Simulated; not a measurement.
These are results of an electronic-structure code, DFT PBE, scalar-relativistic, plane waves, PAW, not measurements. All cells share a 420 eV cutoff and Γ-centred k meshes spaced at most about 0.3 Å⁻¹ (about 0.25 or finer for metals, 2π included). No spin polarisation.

These are static total energies at zero pressure.

Question: Which of these relaxed structures of CdBi3O is the lowest in energy?
A.

```xyz
5
Lattice="5.0223 0.0000 0.0000 0.0000 5.0223 0.0000 0.0000 0.0000 5.0223" Properties=species:S:1:pos:R:3 pbc="T T T"
Cd    0.0000    0.0000    0.0000
Bi    0.0000    2.5112    2.5112
Bi    2.5112    0.0000    2.5112
Bi    2.5112    2.5112    0.0000
O     2.5112    2.5112    2.5112
```

B.

```xyz
5
Lattice="3.4140 0.0000 0.0000 0.0000 3.4140 0.0000 0.0000 0.0000 12.0728" Properties=species:S:1:pos:R:3 pbc="T T T"
Cd    0.0000    0.0000    6.0364
Bi    0.0000    0.0000    8.9536
Bi    0.0000    0.0000    3.1192
Bi    1.7070    1.7070    0.0000
O     0.0000    0.0000    0.0000
```

Answer: B. The other, A, lies 59 meV/atom higher. Forms: B P4/mmm; A antiperovskite type, Pm-3m. Counting Bi or Cd atoms around O (for each partner element, those within 1.25 times its shortest distance or 1.15 times the sum of covalent radii, where it is the nearest in units of that sum or under 1.3): B has O 4; A has O 6. Both come from invented guesses.

These runs have no spin–orbit coupling, which can matter for Bi. Cells relaxed within their symmetry can be saddle points. Some types were kept out of the candidates beforehand, so the set may lack a known form.
